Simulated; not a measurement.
**What strain does to CsCl (zincblende)**

CsCl built on the zincblende prototype, relaxed with r2SCAN. The symmetry is F-43m (No. 216, cubic); conventional cell a = 7.811 Å, 59.58 Å³ an atom. Cs is surrounded by 4 Cl at 3.38 Å; Cl is surrounded by 4 Cs at 3.38 Å.

The axes x, y and z are those of this cell:
```
Cs Cl
1.0
     0.00000    3.90564    3.90564
     3.90564    0.00000    3.90564
     3.90564    3.90564    0.00000
Cs Cl
1 1
Direct
  0.00000 0.00000 0.00000
  0.25000 0.25000 0.25000
```

Unstrained: With PBE the valence top lies at W and the conduction bottom at Γ, 4.331 eV higher; the smallest vertical gap, at Γ, is 4.558 eV. r2SCAN gives an indirect gap of 4.934 eV, from W to Γ; the least direct gap is 5.160 eV at Γ. With HSE06 the valence top lies at W and the conduction bottom at Γ, 5.514 eV higher; the smallest vertical gap, at Γ, is 5.752 eV. Meshes: PBE 6×6×6, r2SCAN 6×6×6, HSE06 4×4×4. Strains are changes of length per length, and xy shears are angles. After each strain the atoms were relaxed again with r2SCAN in this cell and within any symmetry left, so distortions that break it or need a larger cell weren't tested; points keep the names that they have in the unstrained zone. Under uniaxial strain the other axes carry as much stress as the strained one: the cell is very soft in shear and may be mechanically unstable. No spin polarisation and no zero-point or thermal motion; the cell was built from a prototype and may be hypothetical.

Changes of the least gap in eV (an overlap counts as a negative gap):
```tsv
strain	volume change (%)	space group	PBE	r2SCAN	HSE06	energy rise, r2SCAN (meV/atom)
xy shear, engineering strain (angle) +5.11 %	-0.1	Imm2	-0.006	-0.006	-0.006	0.8
uniaxial -2.15 % along x	-2.2	I-4m2	+0.026	+0.017	+0.028	0.4
epitaxial +4.95 % in the xy plane, free normal strain -12.38 %	-3.5	I-4m2	+0.008	0.000	+0.014	-0.8
```

Xy shear, engineering strain (angle) +5.11 %. HSE06: the gap goes from 5.514 to 5.507 eV (-0.006 eV); the edges go from W → Γ to (0.219, 0.490, -0.292) → Γ. Stress change with r2SCAN, compression positive: xx -0.01, yy -0.01, zz -0.02, xy -0.10 GPa.

Uniaxial -2.15 % along x, other directions held. HSE06: the gap goes from 5.514 to 5.542 eV (+0.028 eV). Stress change with r2SCAN, compression positive: xx +0.19, yy +0.20, zz +0.20 GPa.

Epitaxial +4.95 % in the xy plane, free normal strain -12.38 %. HSE06: the gap goes from 5.514 to 5.528 eV (+0.014 eV). Stress change with r2SCAN, compression positive: xx +0.16, yy +0.16, zz +0.05 GPa.

The runs are scalar-relativistic, without spin-orbit coupling.

Where an edge lies off the special points, it is a point of the mesh or the k point where a search put PBE's edge or least direct gap, reused for the other functionals, whose own edges may lie a little apart.

Coordinates of k points refer to the reciprocal vectors of the primitive cell of the runs.

The meshes of the hybrids are coarse, so their gaps aren't converged to the digits shown.

For some runs the program warns that the potential is rough where the density is thin, which bears on the empty states there.

Wall times with 2 atoms in the input: PBE single point (4 runs), 1.1 to 2.3 s each; r2SCAN single point (4 runs), 2.8 to 5.2 s each; HSE06 single point (4 runs), 26 to 33 s each. They ran on 4 threads of Arm Neoverse V1 or Arm Neoverse V2. Launch command of the longest: `dft run input.yaml --threads 4 --pin off --max-ram 3686MiB --backend cpu --events-out ev --progress --plain --runs-dir out`. The times give a sense of scale, and aren't a controlled comparison. The hosts were shared, and the program was a development build.
